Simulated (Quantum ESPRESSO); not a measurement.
# AlN (F-43m): zone-centre phonons

Aim: the zone-centre modes of AlN (F-43m).

Main program and level: Quantum ESPRESSO 7.5; DFT LDA, scalar-relativistic, plane waves, JTH PAW pseudopotentials.

**1. The starting structure**

Symmetry: F-43m, No. 216, cubic system. Conventional cell: a = 4.368 Å, b = 4.368 Å, c = 4.368 Å, α = 90.00°, β = 90.00°, γ = 90.00°. Nearest to Al lie 4 N at 1.89 Å. Nearest to N lie 4 Al at 1.89 Å. Farther neighbours and most contacts between anions are not listed.

As a file:

```cif
data_structure
_symmetry_space_group_name_H-M 'F-43m'
_symmetry_Int_Tables_number 216
_cell_length_a 4.3680
_cell_length_b 4.3680
_cell_length_c 4.3680
_cell_angle_alpha 90.000
_cell_angle_beta 90.000
_cell_angle_gamma 90.000
_cell_volume 83.34
loop_
_atom_site_label
_atom_site_type_symbol
_atom_site_symmetry_multiplicity
_atom_site_Wyckoff_symbol
_atom_site_fract_x
_atom_site_fract_y
_atom_site_fract_z
_atom_site_occupancy
Al1 Al 4 a 0.00000 0.00000 0.00000 1
N1 N 4 c 0.75000 0.25000 0.75000 1
```

**2. A first look**

A cheap run with smearing and empty bands tells whether the crystal has a gap, which decides between fixed occupations and smearing later on.

Input file probe.in:

```
 &control
    calculation='scf',
    prefix='x',
    outdir='./tmp',
    pseudo_dir='./pseudo',
    tprnfor=.true.,
    tstress=.true.,
    verbosity='high',
 /
 &system
    ibrav=2,
    celldm(1)=8.25429937,
    nat=2,
    ntyp=2,
    ecutwfc=60.0,
    ecutrho=480.0,
    occupations='smearing',
    smearing='gaussian',
    degauss=0.01,
 /
 &electrons
    conv_thr=1.0d-07,
    mixing_beta=0.7,
    electron_maxstep=100,
 /
ATOMIC_SPECIES
 Al     26.9815  Al.upf
 N      14.0070  N.upf
ATOMIC_POSITIONS crystal
 Al     0.000000000   0.000000000   0.000000000
 N      0.750000000   0.750000000   0.750000000
K_POINTS automatic
 8 8 8 0 0 0
```

Run with:

```sh
OMP_NUM_THREADS=1 mpirun -n 4 pw.x -nk 4 -in probe.in > probe.out
```

What it wrote:

```text
[banners, grids, parts of the stress and lines that vanish by symmetry left out]
Program PWSCF v.7.5
     file Al.upf: wavefunction(s)  3S 0S 3P 0P renormalized
     file N.upf: wavefunction(s)  0S 0P renormalized
[...]
kinetic-energy cutoff     =      60.0000  Ry
     charge density cutoff     =     480.0000  Ry
     scf convergence threshold =      1.0E-07
[...]
Exchange-correlation= SLA PW NOGX NOGC
                           (   1   4   0   0   0   0   0)
[...]
24 Sym. Ops. (no inversion) found
[...]
(     0          1          0      )
                  (     0          0          1      )
[...]
(  0.0000000  1.0000000  0.0000000 )
                  (  0.0000000  0.0000000  1.0000000 )
[...]
(     1          0         -1      )
                  (     0          0         -1      )
[...]
(  0.0000000  1.0000000  0.0000000 )
[...]
(    -1          0          1      )
                  (    -1          0          0      )
[...]
(  0.0000000  0.0000000  1.0000000 )
                  (  0.0000000 -1.0000000  0.0000000 )
[...]
number of k points=    29  Gaussian smearing, width (Ry)=  0.0100
[...]
End of self-consistent calculation
[...]
the Fermi energy is     9.0531 ev
!    total energy              =     -65.27989045 Ry
[...]
convergence has been achieved in   8 iterations
[...]
atom    1 type  1   force =     0.00000000    0.00000000    0.00000000
     atom    2 type  2   force =     0.00000000    0.00000000    0.00000000
[...]
Total force =     0.000000     Total SCF correction =     0.000000
[...]
total   stress  (Ry/bohr**3)                   (kbar)     P=      -40.61
[...]
XML data file, charge density, pseudopotentials, collected wavefunctions

   JOB DONE.
```

Elapsed: 2.3 s, on 4 MPI ranks of Arm Neoverse V1, shared host.

Read from the output:

- volume per atom: 10.42 Å³
- pressure: -4.061 GPa
- gap on the k-mesh: 3.231 eV

A gap of 3.2 eV opens on this mesh, so the crystal is taken as an insulator; the start stands at -4.1 GPa.

**3. Relaxation**

The relaxation runs at a cutoff a fifth above that of the response, since stress converges more slowly with the basis than frequencies do. Forces and stress are brought to rest with tight thresholds.

Input file relax.in:

```
 &control
    calculation='vc-relax',
    prefix='x',
    outdir='./tmp',
    pseudo_dir='./pseudo',
    tprnfor=.true.,
    tstress=.true.,
    forc_conv_thr=2.0d-05,
    etot_conv_thr=1.0d-07,
    nstep=40,
 /
 &system
    ibrav=2,
    celldm(1)=8.25429937,
    nat=2,
    ntyp=2,
    ecutwfc=72,
    ecutrho=576.0,
    occupations='fixed',
    nbnd=6,
 /
 &electrons
    conv_thr=1.0d-11,
    mixing_beta=0.7,
    electron_maxstep=100,
 /
 &ions
 /
 &cell
    press_conv_thr=0.2,
 /
ATOMIC_SPECIES
 Al     26.9815  Al.upf
 N      14.0070  N.upf
ATOMIC_POSITIONS crystal
 Al     0.000000000   0.000000000   0.000000000
 N      0.750000000   0.750000000   0.750000000
K_POINTS automatic
 8 8 8 0 0 0
```

Run with:

```sh
OMP_NUM_THREADS=1 mpirun -n 4 pw.x -nk 4 -in relax.in > relax.out
```

What it wrote:

```text
[banners, grids, parts of the stress and lines that vanish by symmetry left out]
[banner, memory and clock lines left out]
Program PWSCF v.7.5

[...]
kinetic-energy cutoff     =      72.0000  Ry
     charge density cutoff     =     576.0000  Ry
     scf convergence threshold =      1.0E-11
[...]
energy convergence thresh.=      1.0E-07
     force convergence thresh. =      2.0E-05
     press convergence thresh. =      2.0E-01
     Exchange-correlation= SLA PW NOGX NOGC
                           (   1   4   0   0   0   0   0)
[...]
24 Sym. Ops. (no inversion) found
[...]
number of k points=    29
[...]
End of self-consistent calculation
[...]
highest occupied, lowest unoccupied level (ev):     6.6618    9.8939
!    total energy              =     -65.28034031 Ry
[...]
convergence has been achieved in  11 iterations
[...]
atom    1 type  1   force =     0.00000000    0.00000000   -0.00000000
     atom    2 type  2   force =     0.00000000    0.00000000    0.00000000
     Total force =     0.000000     Total SCF correction =     0.000000
[...]
total   stress  (Ry/bohr**3)                   (kbar)     P=      -42.57
[...]
number of bfgs steps    =   0
[...]
CELL_PARAMETERS (alat=  8.25429937)
[...]
ATOMIC_POSITIONS (crystal)
Al              -0.0000000000       -0.0000000000        0.0000000000
N                0.7500000000        0.7500000000        0.7500000000
[...]
New effective cutoffs (rho, wfc):  583.20   73.05
[...]
End of self-consistent calculation
[...]
highest occupied, lowest unoccupied level (ev):     6.8901   10.1318
!    total energy              =     -65.28076769 Ry
[...]
convergence has been achieved in   6 iterations
[...]
atom    1 type  1   force =    -0.00000000   -0.00000000    0.00000000
     atom    2 type  2   force =     0.00000000   -0.00000000    0.00000000
     Total force =     0.000000     Total SCF correction =     0.000000
[...]
total   stress  (Ry/bohr**3)                   (kbar)     P=        1.86
[...]
number of bfgs steps    =   1
[...]
CELL_PARAMETERS (alat=  8.25429937)
[...]
ATOMIC_POSITIONS (crystal)
Al               0.0000000000        0.0000000000       -0.0000000000
N                0.7500000000        0.7500000000        0.7500000000
[...]
New effective cutoffs (rho, wfc):  582.85   73.00
[...]
End of self-consistent calculation
[...]
highest occupied, lowest unoccupied level (ev):     6.8805   10.1219
!    total energy              =     -65.28076845 Ry
[...]
convergence has been achieved in   6 iterations
[...]
atom    1 type  1   force =    -0.00000000    0.00000000   -0.00000000
     atom    2 type  2   force =     0.00000000   -0.00000000    0.00000000
     Total force =     0.000000     Total SCF correction =     0.000000
[...]
total   stress  (Ry/bohr**3)                   (kbar)     P=       -0.05
[...]
number of bfgs steps    =   2
[...]
small trust_radius: resetting bfgs history
[...]
CELL_PARAMETERS (alat=  8.25429937)
[...]
ATOMIC_POSITIONS (crystal)
Al               0.0000000000        0.0000000000       -0.0000000000
N                0.7500000000        0.7500000000        0.7500000000
[...]
New effective cutoffs (rho, wfc):  582.86   73.00
[...]
End of self-consistent calculation
[...]
highest occupied, lowest unoccupied level (ev):     6.8808   10.1222
!    total energy              =     -65.28076845 Ry
[...]
convergence has been achieved in   4 iterations
[...]
atom    1 type  1   force =     0.00000000    0.00000000    0.00000000
     atom    2 type  2   force =    -0.00000000   -0.00000000    0.00000000
     Total force =     0.000000     Total SCF correction =     0.000000
[...]
total   stress  (Ry/bohr**3)                   (kbar)     P=        0.00
[...]
bfgs converged in   4 scf cycles and   3 bfgs steps
[...]
End of BFGS Geometry Optimization
     Final enthalpy           =     -65.2807684548 Ry
     File ./tmp/x.bfgs deleted, as requested
[...]
CELL_PARAMETERS (alat=  8.25429937)
[...]
ATOMIC_POSITIONS (crystal)
Al               0.0000000000        0.0000000000       -0.0000000000
N                0.7500000000        0.7500000000        0.7500000000
[...]
Final scf calculation at the relaxed structure.
[...]
kinetic-energy cutoff     =      72.0000  Ry
     charge density cutoff     =     576.0000  Ry
     scf convergence threshold =      1.0E-13
[...]
press convergence thresh. =      2.0E-01
     Exchange-correlation= SLA PW NOGX NOGC
                           (   1   4   0   0   0   0   0)
[...]
24 Sym. Ops. (no inversion) found
[...]
number of k points=    29
[...]
End of self-consistent calculation
[...]
highest occupied, lowest unoccupied level (ev):     6.8810   10.1222
!    total energy              =     -65.28072101 Ry
[...]
convergence has been achieved in  12 iterations
[...]
atom    1 type  1   force =     0.00000000    0.00000000    0.00000000
     atom    2 type  2   force =     0.00000000    0.00000000   -0.00000000
     Total force =     0.000000     Total SCF correction =     0.000000
[...]
total   stress  (Ry/bohr**3)                   (kbar)     P=        0.03
[...]
XML data file, charge density, pseudopotentials, collected wavefunctions
```

Wall time 6.8 s (4 MPI ranks).

The steps of the relaxation:

| step | energy less that of the first step (eV) | largest force (eV/Å) | pressure (GPa) | volume (Å³) |
| --- | --- | --- | --- | --- |
| 1 | 0.0000 | 0.0000 | -4.26 | 20.83 |
| 2 | -0.0058 | 0.0000 | 0.19 | 20.39 |
| 3 | -0.0058 | 0.0000 | -0.01 | 20.40 |
| 4 | -0.0058 | 0.0000 | 0.00 | 20.40 |
| 5 | -0.0052 | 0.0000 | 0.00 | 20.40 |

| conventional cell, symmetrised | before | after | change |
| --- | --- | --- | --- |
| a (Å) | 4.368 | 4.338 | -0.7 % |
| b (Å) | 4.368 | 4.338 | -0.7 % |
| c (Å) | 4.368 | 4.338 | -0.7 % |
| volume (Å³/atom) | 10.42 | 10.20 | -2.1 % |

The relaxed structure:

```xyz
2
Lattice="-2.1688 0.0000 2.1688 0.0000 2.1688 2.1688 -2.1688 2.1688 0.0000" Properties=species:S:1:pos:R:3 pbc="T T T"
Al    0.0000    0.0000    0.0000
N    -3.2532    3.2532    3.2532
```

The last row of the table of steps is pw.x's closing run on a basis chosen anew for the final cell, so its energy can jump.

Read from the output:

| Property | Result |
| --- | --- |
| volume per atom | 10.20 Å³ |
| pressure | 0.003000 GPa |
| gap on the k-mesh | 3.241 eV |

The volume changes by -2.1 % from the cell with which this run began.

**4. Ground state**

The response is built on this ground state, so it is converged far tighter than an energy would need. With a gap, occupations are fixed, which also allows the response to an electric field.

Input file scf.in:

```
 &control
    calculation='scf',
    prefix='x',
    outdir='./tmp',
    pseudo_dir='./pseudo',
    tprnfor=.true.,
    tstress=.true.,
 /
 &system
    ibrav=2,
    celldm(1)=8.19697891,
    nat=2,
    ntyp=2,
    ecutwfc=60.0,
    ecutrho=480.0,
    occupations='fixed',
    nbnd=6,
 /
 &electrons
    conv_thr=1.0d-12,
    mixing_beta=0.7,
    electron_maxstep=100,
 /
ATOMIC_SPECIES
 Al     26.9815  Al.upf
 N      14.0070  N.upf
ATOMIC_POSITIONS crystal
 Al     0.000000000   0.000000000   0.000000000
 N      0.750000000   0.750000000   0.750000000
K_POINTS automatic
 8 8 8 0 0 0
```

Run with:

```sh
OMP_NUM_THREADS=1 mpirun -n 4 pw.x -nk 4 -in scf.in > scf.out
```

What it wrote:

```text
[banners, grids, parts of the stress and lines that vanish by symmetry left out]
[banner, memory and clock lines left out]
Program PWSCF v.7.5

[...]
kinetic-energy cutoff     =      60.0000  Ry
     charge density cutoff     =     480.0000  Ry
     scf convergence threshold =      1.0E-12
[...]
Exchange-correlation= SLA PW NOGX NOGC
                           (   1   4   0   0   0   0   0)
[...]
24 Sym. Ops. (no inversion) found
[...]
number of k points=    29
[...]
End of self-consistent calculation
[...]
highest occupied, lowest unoccupied level (ev):     6.8820   10.1223
!    total energy              =     -65.28026230 Ry
[...]
convergence has been achieved in  12 iterations
[...]
atom    1 type  1   force =     0.00000000    0.00000000   -0.00000000
     atom    2 type  2   force =     0.00000000    0.00000000    0.00000000
     Total force =     0.000000     Total SCF correction =     0.000000
[...]
total   stress  (Ry/bohr**3)                   (kbar)     P=        2.19
[...]
XML data file, charge density, pseudopotentials, collected wavefunctions
```

Run time: 2.5 s. Hardware: 4 MPI ranks.

Read from the output:

```
pressure          : 0.219 GPa
gap on the k-mesh : 3.240 eV
```

The cell stands at 0.22 GPa, close enough for stiff modes, while soft ones can move.

(Part 1 of 4 ends here.)

[Host names and launcher messages were left out of these logs when they were recorded.]

[Logs are printed without paths, hosts, clocks, repeated set-up lines and the standing remarks that a program may print on its own settings, such as how far it seeks lower states.]

[Hosts, paths, dates, database ids (printed as entryN), source tags and the programs' standing remarks are cut or masked in the printed files.]
